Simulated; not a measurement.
## LaPb3: settings compared

The input file (plane waves):

```yaml
crystal:
  lattice:
    - [4.879482, 0.0, 0.0]
    - [0.0, 4.879482, 0.0]
    - [0.0, 0.0, 4.879482]
  atoms:
    - { symbol: Pb, position: [0.0, 0.5, 0.5] }
    - { symbol: Pb, position: [0.5, 0.0, 0.5] }
    - { symbol: Pb, position: [0.5, 0.5, 0.0] }
    - { symbol: La, position: [0.0, 0.0, 0.0] }
  symmetry: { tolerance: 0.0003 }
kpoints:
  mp_grid: { grid: [4, 4, 4], shift: [0, 0, 0] }
magnetization:
  spin_polarized: false
scf:
  occupations: { method: cold, width: 0.2344 }
hamiltonian:
  pseudopotentials: { kind: paw }
  xc: r2scan
basis:
  ecutwfc: 500
output:
  forces: true
  stress: true
  eigenvalues: true
relax:
  max_steps: 40
  cell: {}
```

Run with:

```bash
dft run input.yaml --threads 1 --pin off --max-ram 2560MiB --backend cpu --events-out ev --progress --plain --runs-dir out
```

Origin of the cell: a known structure type with other elements, at an estimated volume, so it need not be a known compound.

Output of this run (shortened):

```
Pseudopotentials: kind: paw
Pseudopotential: Pb, paw, valence charge 14, recommended cutoff 500 eV (meta_gga), Pb.paw
Pseudopotential: La, paw, valence charge 11, recommended cutoff 500 eV (meta_gga), La.paw
Functional definition: r2SCAN
  exchange = r2scan_x(k0 = k0, k1 = k1, a1 = a1)
  correlation = r2scan_c
Crystal: 4 atoms, lattice volume = 116.177 Å³
Basis set: ecut = 500 eV, 2945 PW (Γ), exchange–correlation on 144×144×144 points (64 copies of the dense FFT grid, shifted against one another)
Bands: 32, of which v1, the nominal top of the filled ones, is band 27 counted from 1 (26 counted from 0)
Symmetry: 48 space group operations
Space group: Pm-3m (ITA 221), of the structure as read, at distance tolerance 1.5e-3 Å
[… 7 lines left out …]
Initial density: superposition of atomic densities (neutral atoms: chi_scale 0, normalization atom), corrected by the library's trained network
Functional: x = r2scan, c = r2scan; τ floored in thin density (d = 2e-4 eV/Å³)
SCF iter   1: F=—  HF=-42029.246105 eV  Δρ=9.73e-3  dr2=2.40e-1  dr2_τ=1.44e-2
SCF iter   2: F=—  HF=-42029.275883 eV  S|Δr|=    0.00e0  Δρ=2.97e-3  dr2=1.88e-2  dr2_τ=1.89e-3  defer=2
SCF iter   3: F=—  HF=-42029.276078 eV  S|Δr|=    0.00e0  Δρ=1.11e-3  dr2=1.37e-3  dr2_τ=6.32e-5  defer=2
SCF iter   4: F=—  HF=-42029.277094 eV  S|Δr|=    0.00e0  Δρ=3.99e-4  dr2=4.31e-4  dr2_τ=5.17e-6  defer=2
SCF iter   5: F=—  HF=-42029.277170 eV  S|Δr|=    0.00e0  Δρ=1.17e-4  dr2=2.24e-5  dr2_τ=8.19e-7  defer=2
SCF iter   6: F=—  HF=-42029.277185 eV  S|Δr|=    0.00e0  Δρ=6.73e-5  dr2=1.37e-5  dr2_τ=1.00e-7  defer=2
SCF iter   7: F=—  HF=-42029.277185 eV  S|Δr|=    0.00e0  Δρ=2.01e-5  dr2=1.11e-6  dr2_τ=5.00e-9  defer=2
SCF iter   8: F=-42029.277185 eV  HF=-42029.277185 eV  S|Δr|=    0.00e0  Δρ=5.66e-6  dr2=3.75e-8  dr2_τ=5.37e-10
relax step   1: F+E_penalty+E_count = -42029.277185 eV  Δ(F+E_penalty+E_count) = +0.000e0 eV  max|allowed force component| = 0.0 eV/Å  Δτ_max = 0.0000 Å  P = +2.880 GPa  Ω = 116.177 Å³  (8 SC […]
relax step   2: F+E_penalty+E_count = -42029.319521 eV  Δ(F+E_penalty+E_count) = -4.234e-2 eV  max|allowed force component| = 0.0 eV/Å  Δτ_max = 0.0000 Å  P = -1.114 GPa  Ω = 125.184 Å³  ener […]
relax step   3: F+E_penalty+E_count = -42029.329752 eV  Δ(F+E_penalty+E_count) = -1.023e-2 eV  max|allowed force component| = 0.0 eV/Å  Δτ_max = 0.0000 Å  P = -0.084 GPa  Ω = 122.534 Å³  ener […]
relax step   4: F+E_penalty+E_count = -42029.329819 eV  Δ(F+E_penalty+E_count) = -6.735e-5 eV  max|allowed force component| = 0.0 eV/Å  Δτ_max = 0.0000 Å  P = +0.003 GPa  Ω = 122.324 Å³  ener […]
relax step   5: F+E_penalty+E_count = -42029.330252 eV  Δ(F+E_penalty+E_count) = -4.333e-4 eV  max|allowed force component| = 0.0 eV/Å  Δτ_max = 0.0000 Å  P = +0.004 GPa  Ω = 122.324 Å³  stress off target by 3.92e-3 GPa […]
SCF 5 converged in 6 iterations: F = -42029.330252 eV  dr2 = 7.49e-12
basis re-selected at this cell: Δ(F+E_penalty+E_count) = -4.333e-4 eV, ΔP = +0.001 GPa vs the last step (what re-selecting the basis moved, of the pressure what is left beyond the Pulay corre […]
SCF converged after 6 iterations
Stability not checked: this state was not tested for a lower state beside it, because cold or Methfessel-Paxton smearing, or corrected tetrahedra, fill the levels in a way that the test cannot read (fill_not_monotonic; […]
Free energy (F): -42029.330252 eV
Harris-Foulkes:  -42029.330252 eV  (|F-HF|=7.28e-12)
Internal energy: -42029.309746 eV  (E = F + TS)
E sigma→0 (E₀):  -42029.323417 eV
Entropy (-TS):   -0.020506 eV (-5.126 meV/atom)
Fermi energy:    11.651107 eV
--- Per-component energies (eV) ---
  E_band       = -152.520879
  E_kinetic    = 1060.461485
  E_local      = -3391.662454  (includes V_loc(G=0)·N_el)
  E_nonlocal   = 1145.780962
  E_hartree    = 1345.454304
  E_xc         = -755.022022
  E_vxc        = -594.319446  (∫ρ·V_xc dr)
  E_paw        = -36745.365550  (= ΣΔE_a)
  E_vpaw       = -1104.125899  (= ΣTr[D̂ρ^β])
  E_aug_tail   = 0.000058  (compensation charges beyond the density's cutoff)
  E_vtau       = 40.435857  (kinetic-family band-sum trace: ∫τ·v_τ [+ j·A + Jᵃ·Aᵃ] dr)
  E_ewald      = -4691.921549
  E_core_change = 2.965020  (= ΣΔE_core)
  E_smearing   = -0.020506  (= −TS)
  Σ components = -42029.330252   (vs F -42029.330252, Δ=0.00e0)
--- Forces (eV/Å), atoms counted from 1 ---
  atom   1  Pb    -0.000000     0.000000    -0.000000
  atom   2  Pb    -0.000000    -0.000000    -0.000000
  atom   3  Pb    -0.000000     0.000000     0.000000
  atom   4  La    -0.000000     0.000000     0.000000
  max |Σ_I F_I| component: 0.0 eV/Å
--- Stress (GPa, compression-positive) ---
        0.003920       0.000000      -0.000000
        0.000000       0.003920      -0.000000
       -0.000000      -0.000000       0.003920
  P = ⅓ Tr σ = 0.0039 GPa (0.039 kbar)
--- Relaxed structure (4 steps of the walk, 4 accepted, 1 SCFs on fresh bases) ---
  F+E_penalty+E_count = -42029.330252 eV   max|allowed force component| = 0.0 eV/Å   (the final SCF, on the basis selected at the relaxed cell)
  cell:  # Å, volume = 122.3240 Å³
    - [4.964062, 0.0, 0.0]
    - [0.0, 4.964062, 0.0]
    - [0.0, 0.0, 4.964062]
  atoms:
    - { symbol: Pb, position: [0.0, 0.5, 0.5] }
    - { symbol: Pb, position: [0.5, 0.0, 0.5] }
    - { symbol: Pb, position: [0.5, 0.5, 0.0] }
    - { symbol: La, position: [0.0, 0.0, 0.0] }
```

The same input was run again with these changes:

1. `hamiltonian.hubbard` default → { sites: [{ species: La, l: f, u_eff: 8.0 }], double_counting: fll }
2. `hamiltonian.xc` r2scan → cam_b3lyp
3. `hamiltonian.xc` r2scan → lc_wpbe; `scf.initial_density.chi_scale` default → 0.1; `kpoints.mp_grid.grid` [4, 4, 4] → [6, 6, 6]
4. `scf.convergence.dr2_threshold` default → 1.0e-20; `scf.max_iter` default → 60

| run | end | SCF iterations | volume (Å³/atom) | max force component (eV/Å) | moment (μB) | ΔE(σ→0) (meV/atom) |
| --- | --- | --- | --- | --- | --- | --- |
| base | converged | 32 | 30.58 | 0.000 | – | 0 |
| 1 | converged | 31 | 31.15 | 0.000 | – | – |
| 2 | converged | 187 | 30.94 | 0.000 | – | – |
| 3 | cut by time | 15 | – | – | – | – |
| 4 | converged | 78 | 30.58 | 0.000 | – | 0.00 |

Energies are compared only where functional, datasets, charge and starting cell are the same.

Caveats of the base run: no moments, though an odd count or open d shells may carry them; no spin-orbit coupling, though heavy elements are present; the k mesh is coarse if the cell is a metal; the relaxation held the start's symmetry, so the end may be a saddle point; wide smearing.

Run 2: forces of this functional can be a tenth off on datasets made under PBE.

The base run ran for 18 s on 1 thread of Intel(R) Xeon(R) 6975P-C (Granite Rapids), with other jobs on the host, peak memory 0.73 GiB, from the program's own first density.
